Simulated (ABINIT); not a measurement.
Here is an ABINIT 10.8.3 (patched build) calculation.

The input run.abi:

```
# Datasets: one volume each
ndtset 7
getwfk -1
scalecart1 3*0.9795861087
scalecart2 3*0.9864848297
scalecart3 3*0.9932883884
scalecart4 3*1.0000000000
scalecart5 3*1.0066227096
scalecart6 3*1.0131594038
scalecart7 3*1.0196128224

# Pseudopotentials
pp_dirpath "./"
pseudos "46_Pd_18_1.9_2.2_pbe_n_v1.0.psp8, 16_S_6_1.8_1.9_pbe_n_v1.0.psp8"

# Structure
acell 7.2903751882 7.2903751882 7.2903751882
rprim
     0.0000000000     0.7071067812     0.7071067812
     0.7071067812     0.0000000000     0.7071067812
     0.7071067812     0.7071067812     0.0000000000
ntypat 2
znucl 46 16
natom 2
typat 1 2
xred
     0.5000000000     0.5000000000     0.5000000000
     0.0000000000     0.0000000000     0.0000000000

# Plane-wave basis
ecut 26.0

# k points
kptopt 1
ngkpt 8 8 8
nshiftk 1
shiftk 0.0 0.0 0.0

# Exchange and correlation
ixc 11

# Bands and occupations
nband 16
occopt 3
tsmear 0.05 eV

# SCF cycle
nstep 100
tolvrs 1.0e-10

# Output
iomode 3
prtwf 1
prtden 0
prteig 0
prtebands 0
enunit 2
```

Potentials or basis: SPMS NC PBE v1.0.

Command:

```console
$ abinit run.abi > log 2>&1
```

**Question.** Predict the equilibrium volume.

**Answer.** Outside the volumes run.

Energy against volume, from the lowest point:
| volume (Å³/atom) | energy (meV/atom) |
| --- | --- |
| 19.083 | 0.00 |
| 19.489 | 35.93 |
| 19.895 | 73.94 |
| 20.301 | 113.69 |
| 20.707 | 154.86 |
| 21.113 | 197.18 |
| 21.519 | 240.41 |

Timing: the PBE equation of state behind this (2 atoms in its input) took 2.4 min of wall time on one thread of Arm Neoverse V2. The host was shared, so the time is rough.
